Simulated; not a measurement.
## ¹⁷O NMR of the central transition in LiNbO3 under strain

Cell: an entry of the Crystallography Open Database (COD), relaxed with PBE at fixed cell and then changed (z compressed by 1 %, ions relaxed).

```
Li Nb O
1.0
     2.57510    1.48673    4.57555
    -2.57510    1.48673    4.57555
     0.00000   -2.97347    4.57555
Li Nb O
2 2 6
Direct
  0.27731 0.27731 0.27731
  0.77731 0.77731 0.77731
  0.99577 0.99577 0.99577
  0.49577 0.49577 0.49577
  0.10173 0.36008 0.71441
  0.71441 0.10173 0.36008
  0.36008 0.71441 0.10173
  0.21441 0.86008 0.60173
  0.86008 0.60173 0.21441
  0.60173 0.21441 0.86008
```

Atoms are numbered from 1 in the order listed; like atoms form one site, named after its first atom.

Computed with an electronic-structure code: DFT, PBE, plane waves and PAW, scalar-relativistic, 420 eV cutoff, Γ-centred 7×7×7 k-points, Fermi–Dirac smearing 0.02 eV.

¹⁷O has I = 5/2 and Q = -25.58 mb (Pyykkö 2018); at 28.2 T its Larmor frequency is ν₀ = 162.8 MHz. Only the quadrupole interaction is simulated: positions count from each site's isotropic chemical shift, and J coupling is left out, as are shift anisotropy and dipolar coupling, which fast spinning averages.

Problem. Give C_Q, η, the quadrupolar product P_Q = |C_Q|(1 + η²/3)^½, the second-order isotropic shift and the breadth of the pattern (fast magic-angle spinning) for each O site.

Solution. 

```
site                                                    first shell  C_Q (MHz)     η  P_Q (MHz)  δ_QIS (ppm)  breadth (kHz)
   O  2 Nb at 1.88–2.13 Å, 2 Li at 2.04–2.23 Å; also 1 Li at 3.32 Å       1.23  0.98       1.42       -0.456          0.163
```

δ_QIS = −(ν_Q²/30ν₀²)[I(I+1) − 3/4](1 + η²/3) × 10⁶ ppm with ν_Q = 3|C_Q|/[2I(2I−1)]; it falls as 1/B₀² in ppm, and the breadth as 1/B₀ in kHz.

Without spin–orbit coupling (the program notes it for Nb) the gradients can shift by some per cent, and by up to a factor of two, as the program warns.

The run behind this (10 atoms in its input) took 17 s of wall time on 4 threads of Intel Xeon Platinum 8259CL (Skylake/Cascade Lake), with a peak memory of 0.63 GiB. The command was `dft run input.yaml --threads 4 --pin off --max-ram 8192MiB --backend cpu --events-out ev --progress --plain --runs-dir out`. The host was shared, and the program was a development build.
